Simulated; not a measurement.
## Charge transition levels of Cd started on an In site in bixbyite In2O3 (first site at 0.534, 0.500, 0.250 in fractions of the cell)

Supercell of 80 atoms (a = 10.161 Å, b = 10.161 Å, c = 10.161 Å, α = 90.00°, β = 90.00°, γ = 90.00°), the single k point (¼, ¼, ¼) without its symmetry partners, the program with PAW and plane waves, without spin–orbit coupling. Each charge state was relaxed with PBEsol; other functionals are single points on PBEsol atoms unless said otherwise; where several starts ran, each row takes the lowest. The valence top and gap of the host come from its small cell on a dense mesh, with the band extrema sought between the mesh points, lined up by the mean potential. Energies hold the monopole and alignment terms (assumed dielectric constant 9) and put the Fermi level at the host's valence top.

PBEsol (host gap 1.04 eV):

| charge | energy less that of q = 0 (eV) | moment (μB) | nearest atoms to the placed atom or the middle of the vacant sites (Å) |
| --- | --- | --- | --- |
| 0 | 0.000 | 1.0 | O 2.15, O 2.15, O 2.26, O 2.27, O 2.32, O 2.32 |
| −1 | 0.539 | 0 (no spin) | O 2.21, O 2.21, O 2.31, O 2.31, O 2.34, O 2.34 |

(1) Where do the PBEsol transition levels lie? A level (q/q′) is [E(q′) − E(q)]/(q − q′).

HSE06 (atoms relaxed with HSE06) (host gap 2.59 eV):

| charge | energy less that of q = 0 (eV) | moment (μB) | nearest atoms to the placed atom or the middle of the vacant sites (Å) |
| --- | --- | --- | --- |
| 0 | 0.000 | 1.0 | O 2.14, O 2.14, O 2.26, O 2.26, O 2.34, O 2.35 |
| −1 | 0.922 | 0 (no spin) | O 2.22, O 2.22, O 2.33, O 2.33, O 2.35, O 2.35 |

(2) Where do the HSE06 (atoms relaxed with HSE06) transition levels lie? A level (q/q′) is [E(q′) − E(q)]/(q − q′).

Semilocal functionals tend to spread a hole or an electron that a hybrid traps.

Results:

(1) Among the charges computed, from the valence top: (0/−1) at 0.54 eV.

(2) Among the charges computed, from the valence top: (0/−1) at 0.92 eV.

Cd on the In site is a deep acceptor with both functionals: the (0/−1) level lies 0.54 eV above the valence top in PBEsol, near mid-gap, and 0.92 eV above it in HSE06, in the lower half of the wider gap. Divalent Cd brings one valence electron fewer than trivalent In, leaving a hole in states that are probably mainly O 2p with some antibonding Cd 4d admixture. The relaxation fits this picture, since filling the hole lengthens the listed Cd–O distances, the shortest from 2.14 to 2.22 Å in HSE06. No single oxygen stands out in the neutral state, which suggests a hole shared among several anions, though distances alone cannot settle its extent.

Thermal ionisation would therefore yield few free holes, so this configuration is a poor route to p-type In2O3. With the Fermi level high in the gap, as is usual in this n-type oxide, the negative state is favoured over the neutral one and would compensate donors. How much Cd dissolves on this site doesn't follow from the level.

Wall time of the runs, where recorded: PBEsol single point (5 runs), 1.7 to 18 s each on 7 to 8 threads, plus one NVIDIA GB300 GPU for 4 of the runs; PBEsol relaxation (2 runs, 80 atoms), 5.8 to 6 s each on one NVIDIA GB200 or GB300 GPU, with 8 threads; HSE06 single point (4 runs), 3.9 to 25 s each on one NVIDIA GB300 GPU, with 8 threads; HSE06 relaxation (4 runs, 80 atoms), 36 to 71 s each on one NVIDIA GB200 or GB300 GPU, with 8 threads. They ran on 7 to 8 threads of Arm Neoverse V2, plus one NVIDIA GB200 or GB300 GPU for 14 of the runs. Launch command of the longest: `dft run in.yaml --threads 8 --pin off --max-ram 118750MiB --runs-dir r --events-out ev --progress --plain --backend cuda --devices 0, --max-vram 170GiB`. The times give a sense of scale, and aren't a controlled comparison. The machines were shared, so the times are rough. The program was a development build.
